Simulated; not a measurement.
Computed with DFT PBE, scalar-relativistic, plane waves, PAW. All cells share a 420 eV cutoff and Γ-centred k meshes spaced at most about 0.3 Å⁻¹ (about 0.25 or finer for metals, 2π included). No spin polarisation.

Each guess is relaxed in cell and atoms at zero pressure, on a coarse mesh first where it starts far from rest and then on a converged one. The steps can't lower the symmetry of the start, but it can rise. Energies are static (0 K, no zero-point motion).

Two unrelaxed guesses for CdBiO4:

A.

```xyz
6
Lattice="3.5925 -3.7148 0.0000 3.5925 3.7148 0.0000 0.0000 0.0000 3.2466" Properties=species:S:1:pos:R:3 pbc="T T T"
Cd    0.0000    0.0000    0.0000
Bi    3.5925    0.0000    1.6233
O     1.4668    0.0000    1.6233
O     5.7182    0.0000    1.6233
O     3.5925    1.5246    0.0000
O     3.5925   -1.5246    0.0000
```

B.

```xyz
6
Lattice="3.4573 0.0000 0.0000 -1.7287 2.9941 0.0000 0.0000 0.0000 7.5183" Properties=species:S:1:pos:R:3 pbc="T T T"
Cd    0.0000    0.0000    0.0000
Bi    0.0000    0.0000    3.7592
O     0.0000    1.9961    5.5467
O     0.0000    1.9961    1.9717
O     1.7287    0.9980    5.5467
O     1.7287    0.9980    1.9717
```

Question: Which guess leads to the lower structure, and by how much?

Answer: A ends lower, by 0.73 eV/atom. A: Cmmm at 14.4 Å³/atom → Cmmm at 14.7 Å³/atom; B: P6/mmm at 13.0 Å³/atom → P6/mmm at 12.5 Å³/atom. Counting O atoms around Bi and Cd (those within 1.25 times the shortest such distance or 1.15 times the sum of covalent radii; a plus sign parts nearer from farther groups; the shortest distance is added where it is long for a bond), the end of A has Cd 4+2, Bi 6 and the end of B has Cd 12 from 2.7 Å, Bi 12 from 2.7 Å. End of A. Conventional cell: a = 6.999 Å, b = 7.556 Å, c = 3.346 Å. Cd is surrounded by 4 O at 2.16 Å and 2 O at 2.40 Å; around Bi lie 6 O at 2.13–2.17 Å; O on a site of symmetry 2mm has 1 Bi at 2.13 Å and 2 Cd at 2.16 Å; 1 more site not described. End of B. Conventional cell: a = 3.748 Å, c = 6.180 Å. Cd is surrounded by 12 O at 2.66 Å and 2 Bi at 3.09 Å; around Bi lie 12 O at 2.65 Å and 2 Cd at 3.09 Å; O is surrounded by 3 O at 2.16 Å, 3 Bi at 2.65 Å and 3 Cd at 2.66 Å.

Ends held by symmetry can be saddle points. Spin–orbit coupling, which can matter for Bi, is left out. In Cmmm, P6/mmm an odd number of electrons in the primitive cell allows no gap without spin; a larger cell or a magnetic state could open one. A magnetic state wasn't ruled out in cells without spin, among them Cmmm, P6/mmm.
